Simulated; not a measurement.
A plane-wave DFT run (scalar-relativistic PAW potentials unless the input names others): input and command.

```yaml
crystal:
  lattice:
    - [0.0, 3.3821943921, 3.3821943921]
    - [3.3821943921, 0.0, 3.3821943921]
    - [3.3821943921, 3.3821943921, 0.0]
  atoms:
    - { symbol: Sn, position: [0.5, 0.5, 0.5] }
    - { symbol: Sn, position: [0.75, 0.75, 0.75] }
    - { symbol: O, position: [0.125, 0.125, 0.125] }
    - { symbol: O, position: [0.625, 0.125, 0.125] }
    - { symbol: O, position: [0.125, 0.125, 0.625] }
    - { symbol: O, position: [0.125, 0.625, 0.125] }
basis:
  ecutwfc: 420
kpoints:
  mp_grid: { grid: [10, 10, 10] }
hamiltonian:
  xc: pbe
scf:
  occupations: { method: fixed }
  max_iter: 80
output:
  forces: true
  eigenvalues: true
  stress: true
relax:
  adjacent_minimum: "off"
  f_tol: 0.01
  max_steps: 80
  cell: { stress_tol: 0.05 }
```

```bash
dft run input.yaml --threads 1 --pin off --max-ram 2560MiB --backend cpu --events-out ev --progress --plain --runs-dir out
```

Abridged log:
```
Basis set: ecut = 420 eV, 1459 PW (Γ), exchange–correlation on 64×64×64 points (8 copies of the dense FFT grid, shifted against one another)
Bands: 32, of which v1, the nominal top of the filled ones, is band 26 counted from 1 (25 counted from 0)
Symmetry: 48 space group operations
k-points: 47 of 1000
SCF iter   1: F=—  HF=-14304.134714 eV  |F-HF|=—  |Δ(HF+E_count)|=         —  Δρ=2.44e-2  dr2=1.13e-1  ethr=1.77e-3  ⟨swp⟩=4.1  Hψ=5499  notcnv=0  defer=185
SCF iter   2: F=—  HF=-14304.103315 eV  |F-HF|=—  |Δ(HF+E_count)|=   3.14e-2  Δρ=8.50e-3  dr2=1.66e-2  ethr=2.17e-4  ⟨swp⟩=3.0  Hψ=2707  notcnv=0  defer=187
SCF iter   3: F=—  HF=-14304.104179 eV  |F-HF|=—  |Δ(HF+E_count)|=   8.64e-4  Δρ=4.92e-3  dr2=2.01e-2  ethr=3.18e-5  ⟨swp⟩=2.0  Hψ=2277  notcnv=0  defer=188
SCF iter   4: F=—  HF=-14304.099536 eV  |F-HF|=—  |Δ(HF+E_count)|=   4.64e-3  Δρ=6.14e-4  dr2=1.06e-4  ethr=3.18e-5  ⟨swp⟩=2.0  Hψ=2024  notcnv=0  defer=188
SCF iter   5: F=—  HF=-14304.099560 eV  |F-HF|=—  |Δ(HF+E_count)|=   2.42e-5  Δρ=1.83e-4  dr2=7.10e-6  ethr=2.05e-7  ⟨swp⟩=2.8  Hψ=3131  notcnv=0  defer=169
SCF iter   6: F=—  HF=-14304.099600 eV  |F-HF|=—  |Δ(HF+E_count)|=   3.99e-5  Δρ=2.99e-5  dr2=2.90e-7  ethr=1.37e-8  ⟨swp⟩=2.3  Hψ=2582  notcnv=0  defer=73
SCF iter   7: F=-14304.099600 eV  HF=-14304.099600 eV  |F-HF|=4.18e-9  |Δ(HF+E_count)|=   4.99e-8  Δρ=3.10e-6  dr2=4.99e-9  ethr=1.92e-10  ⟨swp⟩=10.4  Hψ=7994  notcnv=0
SCF 1 converged in 7 iterations: F = -14304.099600 eV  dr2 = 4.99e-9
relax step   1: F+E_penalty+E_count = -14304.09960003 eV  Δ(F+E_penalty+E_count) = +0.000e0 eV  max|allowed force component| = 1.850e-17 eV/Å  Δτ_max = 0.0000 Å  P = +0.024 GPa  Ω = 77.379 Å³  (7 SCF iters, dr2 threshold 1.00e-7 eV, accepted)
Initial density: handed on by an earlier stage of this run
Initial wavefunctions: pseudopotential atomic-orbital guess (no wavefunctions were taken with the density)
SCF iter   1: F=—  HF=-14304.099557 eV  |F-HF|=—  |Δ(HF+E_count)|=         —  Δρ=3.58e-6  dr2=6.32e-9  ethr=1.84e-7  ⟨swp⟩=2.4  Hψ=8814  notcnv=0  defer=188
SCF iter   2: F=—  HF=-14304.099600 eV  |F-HF|=—  |Δ(HF+E_count)|=   4.31e-5  Δρ=5.12e-6  dr2=2.51e-8  ethr=1.22e-11  ⟨swp⟩=3.9  Hψ=4042  notcnv=0  defer=78
SCF iter   3: F=—  HF=-14304.099600 eV  |F-HF|=—  |Δ(HF+E_count)|=   5.33e-9  Δρ=1.59e-6  dr2=2.32e-9  ethr=1.22e-11  ⟨swp⟩=2.0  Hψ=2170  notcnv=0  defer=78
SCF iter   4: F=—  HF=-14304.099600 eV  |F-HF|=—  |Δ(HF+E_count)|=  4.58e-10  Δρ=5.65e-7  dr2=1.87e-10  ethr=4.47e-12  ⟨swp⟩=2.0  Hψ=2651  notcnv=0  defer=78
SCF iter   5: F=-14304.099600 eV  HF=-14304.099600 eV  |F-HF|=1.82e-12  |Δ(HF+E_count)|=  7.46e-11  Δρ=6.79e-8  dr2=1.11e-12  ethr=1.00e-12  ⟨swp⟩=10.5  Hψ=7977  notcnv=0
SCF 2 converged in 5 iterations: F = -14304.099600 eV  dr2 = 1.11e-12
SCF converged after 5 iterations
Free energy (F): -14304.099600 eV
Harris-Foulkes:  -14304.099600 eV  (|F-HF|=1.82e-12)
Internal energy: -14304.099600 eV  (E = F + TS)
E sigma→0 (E₀):  -14304.099600 eV
Fermi energy:    10.091031 eV
--- Forces (eV/Å), atoms counted from 1 ---
  atom   1  Sn     0.00000000     0.00000000     0.00000000
  atom   2  Sn     0.00000000     0.00000000     0.00000000
  atom   3  O      0.00000000     0.00000000     0.00000000
  atom   4  O      0.00000000     0.00000000     0.00000000
  atom   5  O      0.00000000     0.00000000     0.00000000
  atom   6  O      0.00000000     0.00000000     0.00000000
--- Stress (GPa, compression-positive) ---
        0.023435       0.000000       0.000000
        0.000000       0.023435       0.000000
        0.000000       0.000000       0.023435
  P = ⅓ Tr σ = 0.0234 GPa (0.234 kbar)
--- Relaxed structure (1 steps of the walk, 1 accepted, 1 SCFs on fresh bases) ---
  F+E_penalty+E_count = -14304.09960004 eV   max|allowed force component| = 2.621e-17 eV/Å   (the final SCF, on the basis selected at the relaxed cell)
  cell:  # Å, volume = 77.3795 Å³
    - [0.0, 3.3821943921, 3.3821943921]
    - [3.3821943921, 0.0, 3.3821943921]
    - [3.3821943921, 3.3821943921, 0.0]
  atoms:
    - { symbol: Sn, position: [0.5, 0.5, 0.5] }
    - { symbol: Sn, position: [0.75, 0.75, 0.75] }
    - { symbol: O, position: [0.125, 0.125, 0.125] }
    - { symbol: O, position: [0.625, 0.125, 0.125] }
    - { symbol: O, position: [0.125, 0.125, 0.625] }
    - { symbol: O, position: [0.125, 0.625, 0.125] }
```

**Question.** Find the fault.

**Answer.** The fault is fixed occupations on a metal: they fill the same number of bands at every k-point, while the true filling differs from point to point (scf.occupations: {"method": "gaussian", "width": 0.1} → {"method": "fixed"}, the first being the value of the sound run). Setting it back cures it. The log, from which this was withheld above, says: «WARN: a fill by count may have filled part of one level: at k-index 0 the highest filled band, 9.995360 eV, and the lowest empty band, 9.995360 eV, stand 1.776e-15 eV apart, within the solve's uncertainty, 7.746e-6 eV. If they are one level, whatever splits it, however little, can move the result. A smearing (`scf.occupations.method` with a `width`) well over the split that the run's distortions make …» The run converged all the same, with an energy at zero smearing 4.39 meV/atom above the reference's, a relaxed volume of 12.90 Å³/atom, pressure 0.02 GPa, largest force 0.000 eV/Å, no gap on the mesh, so convergence alone doesn't show that an input is right. A reference run from the same start on usual settings converged, and the end of its own relaxation has a relaxed volume of 12.90 Å³/atom, pressure -0.01 GPa, largest force 0.000 eV/Å, no gap on the mesh.

It took 17 s on 1 thread of Arm Neoverse V1, with other jobs on the host, peak memory 0.38 GiB.